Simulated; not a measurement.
What DFT gives for TaBr₄

```
Br Ta
1.0
    -0.10744    7.50913    0.17069
     4.03476   -3.70565    4.44994
     4.50202    3.57747   -4.69253
Br Ta
8 2
Direct
  0.66334 0.18866 0.85668
  0.34326 0.80191 0.12328
  0.26785 0.74780 0.69957
  0.23067 0.25444 0.31070
  0.73141 0.25986 0.30730
  0.79365 0.74780 0.69063
  0.22119 0.25834 0.80258
  0.77088 0.75768 0.18362
  0.23785 0.00320 0.98748
  0.79437 0.99821 0.97812
```

Single point with PBEsol, no spin polarisation. Cutoff 420 eV, PAW datasets, 3×3×3 (shifted by 0, 0.5, 0 steps) k mesh, gaussian filling (width 0.0749 eV).

Task: Where is the largest force?

Result: The largest is on Ta10: 2.68 eV/Å, components (2.58, 0.65, -0.37). It makes 168° with the line to a nearest neighbour, Br6 at 2.32 Å, pointing away from it.

Task: Metal or insulator? Give the gap.

Result: The gap on the k mesh is 0.71 eV; the mesh may miss the band edges, so the true gap of this level can be smaller.

Task: Is it stable against the elements?

Result: -0.79 eV an atom against the elements' usual phases (free molecules for gases, crystals otherwise, with no correction for O₂ or N₂), so it is bound against them; other compounds may still compete. Relaxing would lower it.

Task: What is the character of the valence top and the conduction bottom?

Result: Within 0.7 eV of the edges, the states project mainly on Ta d (83 %) and Br p (13 %) below the gap and on Ta d (68 %) and Br p (28 %) above it.

Task: Which element gives electrons and which takes them?

Result: Bader charges in e: Ta +1.80 to +1.84, Br -0.50 to -0.38. In the mean Ta gives up most and Br takes most.

Origin: a cell with some sites substituted, so it need not be a known compound. Caveats: an odd or shifted mesh can miss the band edges, so this level's true gap may be smaller; atoms or cell far from equilibrium.

The run behind this (10 atoms in its input) needed 59 s on 2 threads (processor not recorded). The program was a development build.
